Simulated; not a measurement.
An input:

```yaml
crystal:
  lattice:
    - [5.7107831915, 0.0, 0.0]
    - [0.0, 5.7107831915, 0.0]
    - [0.0, 0.0, 5.7107831915]
  atoms:
    - { symbol: Zr, position: [0.0, 0.0, 0.0] }
    - { symbol: Zr, position: [0.5, 0.5, 0.5] }
    - { symbol: Zr, position: [0.25, 0.0, 0.5] }
    - { symbol: Zr, position: [0.75, 0.0, 0.5] }
    - { symbol: Zr, position: [0.5, 0.25, 0.0] }
    - { symbol: Zr, position: [0.5, 0.75, 0.0] }
    - { symbol: Zr, position: [0.0, 0.5, 0.25] }
    - { symbol: Zr, position: [0.0, 0.5, 0.75] }
hamiltonian:
  xc: r2scan
  pseudopotentials:
    kind: paw
    paw:
      Zr: "pseudopotentials/Zr.paw"
basis:
  ecutwfc: 500
  fft_grid_basis: typed
kpoints:
  mp_grid: { grid: [5, 5, 5], shift: [0, 0, 0] }
magnetization:
  spin_polarized: false
scf:
  occupations: { method: fermi_dirac, width: 0.1 }
relax:
  max_steps: 60
  f_tol: 0.01
  cell: {}
```

Terminal output

```
Engine: dft, x86_64-unknown-linux-gnu
Pseudopotentials: kind: paw
Pseudopotential: Zr, paw, valence charge 12, recommended cutoff 500 eV (meta_gga) 
Functional definition: r2SCAN
  parameter k0 = 0.174
  parameter k1 = 0.065
  parameter a1 = 4.9479
  exchange = r2scan_x(k0 = k0, k1 = k1, a1 = a1)
  correlation = r2scan_c
Crystal: 8 atoms, lattice volume = 186.246 Å³
Basis set: ecut = 500 eV, 4729 PW (Γ), exchange–correlation on 180×180×180 points (64 copies of the dense FFT grid, shifted against one another)
Bands: 58, of which v1, the nominal top of the filled ones, is band 48 counted from 1 (47 counted from 0)
Symmetry: 48 space group operations
Space group: Pm-3n (ITA 223), of the structure as read, at distance tolerance 5.7e-5 Å
k-points: 10 of 125
Non-local potential: Zr, projectors of the file, l = 0: 3, l = 1: 2, l = 2: 2, l = 3: 2
PAW form: soft (Blöchl's): semilocal exchange-correlation on the pseudo side does not see the compensation charge
PAW frozen core: Zr, regenerated for the run's functional (the file was generated under x = pbe(κ = 0.804, μ = 0.2195149727645171), c = pbe(β = 0.06672455060314922))
PAW one-centre angular grid: Zr, 590 points (default); XC on 160 Gauss nodes
Initial density: superposition of atomic densities (neutral atoms: chi_scale 0, normalization atom), corrected by the library's trained network
Initial wavefunctions: pseudopotential atomic-orbital guess
Functional: x = r2scan, c = r2scan; τ floored in thin density (d = 2e-4 eV/Å³)
SCF iter   1: F=—  HF=-33558.813706 eV  |F-HF|=—  |Δ(HF+E_count)|=         —  Δρ=6.06e-3  dr2=4.23e-2  dr2_τ=3.91e-2  ethr=1.77e-3  ⟨swp⟩=5.7  Hψ=2228  notcnv=0
SCF iter   2: F=—  HF=-33559.022992 eV  |F-HF|=—  |Δ(HF+E_count)|=   2.09e-1  Δρ=3.65e-3  dr2=1.12e-2  dr2_τ=1.39e-3  ethr=4.40e-5  ⟨swp⟩=2.0  Hψ=1250  notcnv=0
SCF iter   3: F=—  HF=-33559.028482 eV  |F-HF|=—  |Δ(HF+E_count)|=   5.49e-3  Δρ=1.07e-3  dr2=1.63e-3  dr2_τ=3.92e-4  ethr=1.16e-5  ⟨swp⟩=2.4  Hψ=1046  notcnv=0
SCF iter   4: F=—  HF=-33559.029177 eV  |F-HF|=—  |Δ(HF+E_count)|=   6.95e-4  Δρ=2.43e-4  dr2=1.08e-4  dr2_τ=1.67e-5  ethr=1.70e-6  ⟨swp⟩=2.7  Hψ=1150  notcnv=0
SCF iter   5: F=—  HF=-33559.029232 eV  |F-HF|=—  |Δ(HF+E_count)|=   5.49e-5  Δρ=1.00e-4  dr2=1.29e-5  dr2_τ=8.46e-7  ethr=1.13e-7  ⟨swp⟩=2.0  Hψ=748  notcnv=0
SCF iter   6: F=—  HF=-33559.029110 eV  |F-HF|=—  |Δ(HF+E_count)|=   1.22e-4  Δρ=2.62e-5  dr2=8.65e-7  dr2_τ=3.24e-8  ethr=1.34e-8  ⟨swp⟩=2.4  Hψ=1111  notcnv=0
SCF iter   7: F=-33559.029111 eV  HF=-33559.029111 eV  |F-HF|=1.92e-8  |Δ(HF+E_count)|=   1.04e-6  Δρ=6.47e-6  dr2=7.60e-8  dr2_τ=2.58e-9  ethr=1.04e-10  ⟨swp⟩=4.3  Hψ=2139  notcnv=0
...
SCF iter   2: F=—  HF=-33559.029753 eV  |F-HF|=—  |Δ(HF+E_count)|=   1.40e-4  Δρ=7.11e-6  dr2=9.83e-9  dr2_τ=1.66e-8  ethr=3.86e-11  ⟨swp⟩=2.4  Hψ=1142  notcnv=0
SCF iter   3: F=—  HF=-33559.029753 eV  |F-HF|=—  |Δ(HF+E_count)|=   1.81e-8  Δρ=6.44e-7  dr2=1.75e-10  dr2_τ=1.94e-10  ethr=1.02e-11  ⟨swp⟩=2.1  Hψ=1073  notcnv=0
SCF iter   4: F=-33559.029753 eV  HF=-33559.029753 eV  |F-HF|=0.00e0  |Δ(HF+E_count)|=  1.96e-10  Δρ=9.21e-8  dr2=1.52e-11  dr2_τ=4.51e-12  ethr=1.00e-12  ⟨swp⟩=4.0  Hψ=1803  notcnv=0
SCF 4 converged in 4 iterations: F = -33559.029753 eV  dr2 = 1.52e-11
relax step   4: F+E_penalty+E_count = -33559.02975309 eV  Δ(F+E_penalty+E_count) = +4.648e-4 eV  max|allowed force component| = 2.327e-17 eV/Å  Δτ_max = 0.0000 Å  P = -0.003 GPa  Ω = 185.540 Å³  stress off target by 2.68e-3 GPa  SCF on the basis re-selected at this cell (its energy is not comparable with the rows above)  (4 SCF iters)
basis re-selected at this cell: Δ(F+E_penalty+E_count) = +4.648e-4 eV, ΔP = -0.001 GPa vs the last step (what re-selecting the basis moved, of the pressure what is left beyond the Pulay correction that the steps carried, after the strain that the cell walked since its last selection, with what the two solves' SCF thresholds leave and, on support functions, any second-order correction that the steps lacked; it is no measure of the basis error at this ecutwfc). This SCF's stress stands 2.68e-3 GPa from its target on what of the cell is left free (relax.cell.stress_tol is 5.00e-2 GPa) and its largest allowed force component is 2.33e-17 eV/Å (relax.f_tol is 1.00e-2 eV/Å): within both
SCF converged after 4 iterations
Free energy (F): -33559.029753 eV
Harris-Foulkes:  -33559.029753 eV  (|F-HF|=0.00e0)
Internal energy: -33558.527842 eV  (E = F + TS)
E sigma→0 (E₀):  -33558.778797 eV
Entropy (-TS):   -0.501911 eV (-62.739 meV/atom)
Fermi energy:    13.688743 eV
--- Per-component energies (eV) ---
  E_band       = -839.907840
  E_kinetic    = 2658.642011
  E_local      = -5026.796272  (includes V_loc(G=0)·N_el)
  E_nonlocal   = 643.792613
  E_hartree    = 1559.203783
  E_xc         = -1241.198453
  E_vxc        = -1684.039693  (∫ρ·V_xc dr)
  E_paw        = -23769.552049  (= ΣΔE_a)
  E_vpaw       = -650.208649  (= ΣTr[D̂ρ^β])
  E_aug_tail   = 0.000069  (compensation charges beyond the density's cutoff)
  E_vtau       = 100.294600  (kinetic-family band-sum trace: ∫τ·v_τ [+ j·A + Jᵃ·Aᵃ] dr)
  E_ewald      = -8381.301609
  E_core_change = -1.317933  (= ΣΔE_core)
  E_smearing   = -0.501911  (= −TS)
  E_closure    = -0.000000  (closes the sum)
  Σ components = -33559.029753   (vs F -33559.029753, Δ=0.00e0)
--- Forces (eV/Å), atoms counted from 1 ---
  atom   1  Zr     0.00000000     0.00000000     0.00000000
  atom   2  Zr     0.00000000     0.00000000     0.00000000
  atom   3  Zr     0.00000000     0.00000000     0.00000000
  atom   4  Zr    -0.00000000    -0.00000000     0.00000000
  atom   5  Zr    -0.00000000    -0.00000000     0.00000000
  atom   6  Zr     0.00000000     0.00000000     0.00000000
  atom   7  Zr     0.00000000     0.00000000     0.00000000
  atom   8  Zr     0.00000000     0.00000000     0.00000000
  max |Σ_I F_I| component: 1.73e-17 eV/Å
--- Stress (GPa, compression-positive) ---
       -0.002679       0.000000       0.000000
        0.000000      -0.002679       0.000000
        0.000000       0.000000      -0.002679
  P = ⅓ Tr σ = -0.0027 GPa (-0.027 kbar)
--- Relaxed structure (3 steps of the walk, 2 accepted, 1 SCFs on fresh bases) ---
  F+E_penalty+E_count = -33559.02975309 eV   max|allowed force component| = 2.327e-17 eV/Å   (the final SCF, on the basis selected at the relaxed cell)
  cell:  # Å, volume = 185.5396 Å³
    - [5.70355336120456, 2.5679065925163143e-34, 0.0]
    - [0.0, 5.70355336120456, 0.0]
    - [0.0, 0.0, 5.70355336120456]
  atoms:
    - { symbol: Zr, position: [-1.4051852140977014e-35, -3.3592709024523176e-36, 3.249490807600934e-36] }
    - { symbol: Zr, position: [0.5, 0.5, 0.5] }
    - { symbol: Zr, position: [0.25, 1.734525498651851e-36, 0.5] }
    - { symbol: Zr, position: [0.75, -7.399178392983203e-36, 0.5] }
    - { symbol: Zr, position: [0.5, 0.25, -1.66865744174102e-36] }
    - { symbol: Zr, position: [0.5, 0.75, 3.249490807600934e-36] }
    - { symbol: Zr, position: [1.4051852140977014e-35, 0.5, 0.25] }
    - { symbol: Zr, position: [9.83629649868391e-36, 0.5, 0.75] }
```

Cost: the r2SCAN relaxation behind this (8 atoms in its input) took 48 s (wall time) on 2 threads (processor not recorded). The program was a development build.
